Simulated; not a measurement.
# Ga2BAs3 and its competing phases

Level of theory: DFT PBE, scalar-relativistic, plane waves, PAW. Settings: cutoff 420 eV, Γ-centred meshes spaced at most about 0.3 Å⁻¹, and about 0.25 Å⁻¹ or finer for metals (2π included), Gaussian smearing. No spin polarisation.

Formation energies are uncorrected and refer to the elements' standard structures at the same level.

These are static total energies at zero pressure. The reference form of As is held partly by dispersion forces, which this level lacks.

The competitors are the elements and 4 reference phases of this chemical system (from databases or known types: B6As, BAs, Ga3As, GaAs), relaxed at the same level; other known phases may be missing.

The candidate was reached from: Ga and B ordered on zinc blende sites.

```xyz
6
Lattice="3.8481 0.0000 0.0000 -1.9241 3.3326 0.0000 0.0000 0.0000 9.5232" Properties=species:S:1:pos:R:3 pbc="T T T"
Ga    0.0000    2.2217    0.1110
Ga    1.9241    1.1109    6.2438
B     0.0000    0.0000    3.2335
As    1.9241    1.1109    8.7008
As    0.0000    0.0000    5.3103
As    0.0000    2.2217    2.5896
```

Problem. Into what would it decompose?

Solution. Its formation energy is -0.056 eV/atom. The lowest competing mixture at this composition is this:

```
phase      space group             source  share of atoms  ΔE_f (eV/atom)
   As                -            element          0.1389         -0.0005
 B6As   R-3m (No. 166)  Materials Project          0.1944          -0.174
 GaAs  F-43m (No. 216)                COD          0.6667          -0.352
```

The lowest database cell of As (-0.0005) lies slightly below the reference, hence the non-zero entry.

The mixture lies at -0.269 eV/atom, and the candidate lies 0.21 eV/atom above it. The candidate matches no cell in the subsets of the Crystallography Open Database and the Materials Project at hand. A phase this far over the hull is unlikely to be made.
